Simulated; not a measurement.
Method: DFT PBE, scalar-relativistic, plane waves, PAW. All cells share a 420 eV cutoff and Γ-centred k meshes spaced at most about 0.3 Å⁻¹ (2π included). No spin polarisation in the final relaxations.

All energies are static (0 K, no zero-point motion).

Two relaxed structures of Al2GaN3:

A.

```cif
data_structure
_symmetry_space_group_name_H-M 'P3m1'
_symmetry_Int_Tables_number 156
_cell_length_a 3.1476
_cell_length_b 3.1476
_cell_length_c 7.7114
_cell_angle_alpha 90.000
_cell_angle_beta 90.000
_cell_angle_gamma 120.000
_cell_volume 66.17
loop_
_atom_site_label
_atom_site_type_symbol
_atom_site_symmetry_multiplicity
_atom_site_Wyckoff_symbol
_atom_site_fract_x
_atom_site_fract_y
_atom_site_fract_z
_atom_site_occupancy
Al1 Al 1 b 0.33333 0.66667 0.99755 1
Al2 Al 1 c 0.66667 0.33333 0.66956 1
Ga1 Ga 1 a 0.00000 0.00000 0.33292 1
N1 N 1 a 0.00000 0.00000 0.07646 1
N2 N 1 c 0.66667 0.33333 0.42354 1
N3 N 1 b 0.33333 0.66667 0.74996 1
```

B.

```cif
data_structure
_symmetry_space_group_name_H-M 'P31m'
_symmetry_Int_Tables_number 157
_cell_length_a 5.4685
_cell_length_b 5.4685
_cell_length_c 5.1032
_cell_angle_alpha 90.000
_cell_angle_beta 90.000
_cell_angle_gamma 120.000
_cell_volume 132.16
loop_
_atom_site_label
_atom_site_type_symbol
_atom_site_symmetry_multiplicity
_atom_site_Wyckoff_symbol
_atom_site_fract_x
_atom_site_fract_y
_atom_site_fract_z
_atom_site_occupancy
Al1 Al 3 c 0.66880 0.00000 0.99725 1
Al2 Al 1 a 0.00000 0.00000 0.49864 1
Ga1 Ga 2 b 0.66667 0.33333 0.49852 1
N1 N 3 c 0.67553 0.00000 0.37155 1
N2 N 1 a 0.00000 0.00000 0.87386 1
N3 N 2 b 0.66667 0.33333 0.88702 1
```

Question: Which is lower in energy, and by how much?

Answer: B is lower, by 16 meV/atom. A has Al and Ga ordered on zinc blende sites, space group P3m1 (No. 156), 11.0 Å³/atom and a gap of 2.82 eV on its mesh; B has Al and Ga ordered on wurtzite sites, space group P31m (No. 157), 11.0 Å³/atom and a gap of 3.20 eV. In A, Al on its first site has 4 N at 1.91–1.92 Å; Ga is surrounded by 4 N at 1.95–1.98 Å; N on its first site is surrounded by 3 Al at 1.92 Å and 1 Ga at 1.98 Å; 3 more sites not described. In B, around Al on a site of symmetry m lie 4 N at 1.91–1.92 Å; around Ga lie 4 N at 1.96–1.98 Å; around N on a site of symmetry m lie 2 Al at 1.89–1.91 Å and 2 Ga at 1.96 Å; 3 more sites not described. Both come from invented guesses.

Kohn–Sham gaps at this level usually fall short of measured ones. Cells relaxed within their symmetry can be saddle points.

Of two of the runs behind this (PBE cell relaxation; inputs of 6 to 12 atoms), the shorter took 42 s of wall time and the longer 51 s, on one thread of Arm Neoverse V1. Launch command: `dft run input.yaml --threads 1 --pin off --max-ram 2560MiB --backend cpu --events-out ev --progress --plain --runs-dir out`. The hosts were shared, so the times are rough. The program was a development build.
